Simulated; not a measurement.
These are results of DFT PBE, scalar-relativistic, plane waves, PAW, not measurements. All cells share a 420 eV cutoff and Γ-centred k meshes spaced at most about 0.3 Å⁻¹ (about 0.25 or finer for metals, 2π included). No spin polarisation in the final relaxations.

These are static total energies at zero pressure. All come from trial cells, and lower structures may exist.

Question: These unrelaxed guesses for Zn3SnO are each relaxed within their symmetry. Order them by the energy at which they end, lowest first.
A.

```xyz
5
Lattice="4.2026 0.0000 0.0000 -2.1013 3.6395 0.0000 0.0000 0.0000 5.1603" Properties=species:S:1:pos:R:3 pbc="T T T"
Zn    2.1013    0.0000    2.5802
Zn   -1.0506    1.8198    2.5802
Zn    1.0506    1.8198    2.5802
Sn    0.0000    0.0000    2.5802
O     0.0000    0.0000    0.0000
```

B.

```xyz
5
Lattice="4.0900 0.0000 0.0000 0.0000 4.0900 0.0000 0.0000 0.0000 4.0900" Properties=species:S:1:pos:R:3 pbc="T T T"
Zn    0.0000    2.0450    2.0450
Zn    2.0450    0.0000    2.0450
Zn    2.0450    2.0450    0.0000
Sn    2.0450    2.0450    2.0450
O     0.0000    0.0000    0.0000
```

C.

```xyz
5
Lattice="4.1425 0.0000 0.0000 0.0000 4.1425 0.0000 0.0000 0.0000 4.1425" Properties=species:S:1:pos:R:3 pbc="T T T"
Zn    0.0000    2.0713    2.0713
Zn    2.0713    0.0000    2.0713
Zn    2.0713    2.0713    0.0000
Sn    0.0000    0.0000    0.0000
O     2.0713    2.0713    2.0713
```

D.

```xyz
5
Lattice="1.5638 -2.6928 0.0000 1.5638 2.6928 0.0000 0.0000 0.0000 5.7121" Properties=species:S:1:pos:R:3 pbc="T T T"
Zn    0.0000    0.0000    4.3863
Zn    0.0000    0.0000    1.3259
Zn    0.0000    0.0000    2.8561
Sn    1.5638    0.0000    2.8561
O     0.0000    0.0000    0.0000
```

Answer: C (ends in Pm-3m, antiperovskite type, 0 meV/atom), D (ends in Cmmm, 73 meV/atom), A (ends in P6/mmm, 129 meV/atom), B (ends in Pm-3m, antiperovskite type, 0.89 eV/atom).

A magnetic state wasn't ruled out in cells without spin, among them Pm-3m at 26.3 Å³/atom. Cells relaxed within their symmetry can be saddle points. Some types were kept out of the candidates beforehand, so the set may lack a known form.

Timing: 4 of the runs behind this (PBE cell relaxation; inputs of 5 atoms) took 60 s to 4.4 min of wall time each, on one thread of AMD EPYC (Zen 3). Launch command: `dft run input.yaml --threads 1 --pin off --max-ram 2560MiB --backend cpu --events-out ev --progress --plain --runs-dir out`. The hosts were shared with other jobs. The program was a development build.
